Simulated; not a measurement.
# A free layer of ZnO

An exercise on one series of results from a longer session: the logs are not shown, and one member is left open.

Method: DFT PBE+D3(BJ), scalar-relativistic, plane waves, PAW.

## The system as given

The structure is trigonal, space group P3m1 (No. 156). Conventional cell: a = 3.190 Å, b = 3.190 Å, c = 28.000 Å, α = 90.00°, β = 90.00°, γ = 120.00°. Zn (site symmetry 3m) has 3 O at 1.88 Å as nearest neighbours. Around O (site symmetry 3m) lie 3 Zn at 1.88 Å.

As a file:

```xyz
2
Lattice="3.1905 0.0000 0.0000 -1.5952 2.7630 0.0000 0.0000 0.0000 28.0000" Properties=species:S:1:pos:R:3 pbc="T T T"
Zn    0.0000    1.8420   14.1880
O     1.5952    0.9210   13.8120
```

Set-up of the first run:

The sheet is isolated along c: the input cuts the Coulomb interaction between periodic copies.

input.yaml reads:

```yaml
crystal:
  lattice:
    - [3.1904657967, 0.0, 0.0]
    - [-1.5952328984, 2.7630244299, 0.0]
    - [0.0, 0.0, 28.0]
  atoms:
    - { symbol: Zn, position: [0.3333333333, 0.6666666667, 0.5067142857] }
    - { symbol: O, position: [0.6666666667, 0.3333333333, 0.4932857143] }
  periodic: [true, true, false]
basis:
  ecutwfc: 420
kpoints:
  mp_grid: { grid: [6, 6, 1] }
hamiltonian:
  xc: pbe
  dispersion: d3bj
scf:
  occupations: { method: gaussian, width: 0.1 }
output:
  forces: true
  stress: true
  eigenvalues: true
```

Steps of the session up to this table: Quick check of gap and forces; Rough relaxation on the coarse mesh; The relaxation; Bands, density of states and charges of the sheet; +2 % Biaxial strain; Biaxial strain: -2 %; Biaxial strain: +4 %; Biaxial strain: -4 %; +7 % Biaxial strain.

One table of the session follows, with a row left open; its other results are not shown here.

It belongs to the step «The sheet under biaxial strain». 

```
strain (%)  energy (meV/cell)
        -4              156.6
        -2               36.6
         0                0.0
        +2                  ?
        +4              118.7
        +7              330.6
```

Estimate the missing values for strain (%) = +2.

Worked estimate for «energy (meV/cell)». A straight line through the neighbours (0, 0.0) and (4, 118.7) gives 0.0 + (118.7 − 0.0) × (2 − 0) / (4 − 0) = 59.4; a parabola fitted to 4 rows on both sides gives 33.6.

**Answer.** energy (meV/cell): 31.6. In «energy (meV/cell)» the line misses by +27.8 and the parabola by +2.0.

To keep in mind: Atoms relax at each strain within the cell's symmetry; the sheet stays flat, and buckling was not tested. Warnings in the runs' records: stress scf threshold loose.

Wall-clock times with 2 atoms in the input, where recorded: PBE+D3(BJ) relaxation (5 runs), 8.3 to 9.9 s each; PBE+D3(BJ) single point (2 runs), 11 to 54 s each; PBE+D3(BJ) cell relaxation (2 runs), 59 s to 1.7 min each. They ran on one thread of Intel Xeon at 2.5 GHz (Skylake/Cascade Lake), where recorded. Launch command of the longest: `dft run input.yaml --threads 1 --pin off --max-ram 2560MiB --backend cpu --events-out ev --progress --plain --runs-dir out`. Each time covers all that its run computed. Some hosts were shared, and the program was a development build.
